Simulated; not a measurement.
Method: DFT PBE, scalar-relativistic, plane waves, PAW. All cells share a 420 eV cutoff and Γ-centred k meshes spaced about 0.3 Å⁻¹ or finer (0.25 for metals, 2π included). Collinear spin in cells that started with moments and kept them past the coarse steps, no spin elsewhere.

These are static total energies at zero pressure. All come from trial cells, and lower structures may exist.

Problem. These unrelaxed guesses for Cs2AgF4 are each relaxed within their symmetry. Order them by the energy at which they end, lowest first.
1.

```
Cs Ag F
1.0
     5.13016   -3.21871    0.00000
     5.13016    3.21871    0.00000
    -0.08809    0.00000    4.62921
Cs Ag F
2 1 4
Direct
  0.34892 0.34892 0.28010
  0.65108 0.65108 0.71990
  0.00000 0.00000 0.00000
  0.13046 0.65306 0.77830
  0.34694 0.86954 0.22170
  0.86954 0.34694 0.22170
  0.65306 0.13046 0.77830
```

2.

```
Cs Ag F
1.0
     7.30000   -3.27500    0.00000
     7.30000    3.27500    0.00000
     0.00000    0.00000    6.55000
Cs Ag F
4 2 8
Direct
  0.35500 0.35500 0.00000
  0.14500 0.14500 0.50000
  0.85500 0.85500 0.50000
  0.64500 0.64500 0.00000
  0.00000 0.00000 0.00000
  0.50000 0.50000 0.50000
  0.77000 0.23000 0.23000
  0.23000 0.77000 0.77000
  0.14700 0.14700 0.00000
  0.85300 0.85300 0.00000
  0.73000 0.27000 0.73000
  0.27000 0.73000 0.27000
  0.64700 0.64700 0.50000
  0.35300 0.35300 0.50000
```

Solution. 2 (ends in Cmce, 0 meV/atom), 1 (ends in C2/m, 13 meV/atom).

The magnetic state reached may not be the lowest. With atoms moved at random, Cmce and C2/m came back. The part of the Crystallography Open Database at hand lists Cs2AgF4 in space group No. 139, which no cell shown has. Some structure types and database cells were kept out of the candidates from the start, so a known form may be missing.

Timing: 4 of the runs behind this (PBE cell relaxation; inputs of 7 to 14 atoms) needed 22 s to 13 min of wall time each, on 1 to 4 threads of Intel Xeon Platinum 8259CL (Skylake/Cascade Lake). Launch command of the longest: `dft run input.yaml --threads 1 --pin off --max-ram 2560MiB --backend cpu --events-out ev --progress --plain --runs-dir out`. The hosts were shared, and the program was a development build.
